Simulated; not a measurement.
Here is an unrelaxed guess for Al3GaSb4.

```
Al Ga Sb
1.0
    -2.85306    2.85306    5.70612
     2.85306   -2.85306    5.70612
     2.85306    2.85306   -5.70612
Al Ga Sb
3 1 4
Direct
  0.75000 0.25000 0.50000
  0.25000 0.75000 0.50000
  0.00000 0.00000 0.00000
  0.50000 0.50000 0.00000
  0.87500 0.37500 0.00000
  0.62500 0.62500 0.50000
  0.37500 0.87500 0.00000
  0.12500 0.12500 0.50000
```

The calculation used DFT PBE, scalar-relativistic, plane waves, PAW. Cutoff 420 eV; k points 4×4×4 on the computed 8-atom cell (Γ-centred); Gaussian smearing, width 0.10 eV; no spin polarisation.

The zero of energy is the elements' standard structures at the same level; no fitted shifts are applied.

Question: Estimate its pressure, forces and energy as it stands.

Answer: The pressure is 22.3 GPa (the mean over three directions, positive in compression), the largest force is 0.07 eV/Å, and the energy is +0.21 eV/atom against the elements. The shortest distance is 2.47 Å.

Question: How much does it gain on relaxing, and where does it end?

Answer: Relaxing gains about 0.38 eV/atom in 11 ionic steps and ends at −0.169 eV/atom on the finer mesh. The symmetry stays I-42m (No. 121). The volume per atom grows by 29.7 %, from 23.2 to 30.1 Å³. The shortest distance goes from 2.47 Å (Al–Sb and Ga–Sb) to 2.69 Å (Al–Sb and Ga–Sb). Conventional cell: a = 6.222 Å, c = 12.445 Å. Al on a site of symmetry -4 has 4 Sb at 2.69 Å; Ga is surrounded by 4 Sb at 2.69 Å; Sb is surrounded by 1 Ga at 2.69 Å and 3 Al at 2.69–2.70 Å; 1 more site not described.

The last run used a 6×6×6 mesh for its 8-atom cell and Gaussian smearing of 0.02 eV. These runs have no spin–orbit coupling, which can matter for Sb. The relaxation can't lower the symmetry of the start. Symmetry constrained the relaxation, so the result can be a saddle point.

Wall times with 8 atoms in the input, where recorded: PBE single point, 10 s; PBE cell relaxation (2 runs), 86 s to 2 min each. They ran on one thread of Intel Xeon Platinum 8259CL (Skylake/Cascade Lake). Launch command: `dft run input.yaml --threads 1 --pin off --max-ram 2560MiB --backend cpu --events-out ev --progress --plain --runs-dir out`. This isn't a like-for-like benchmark. The hosts were shared, and the program was a development build.
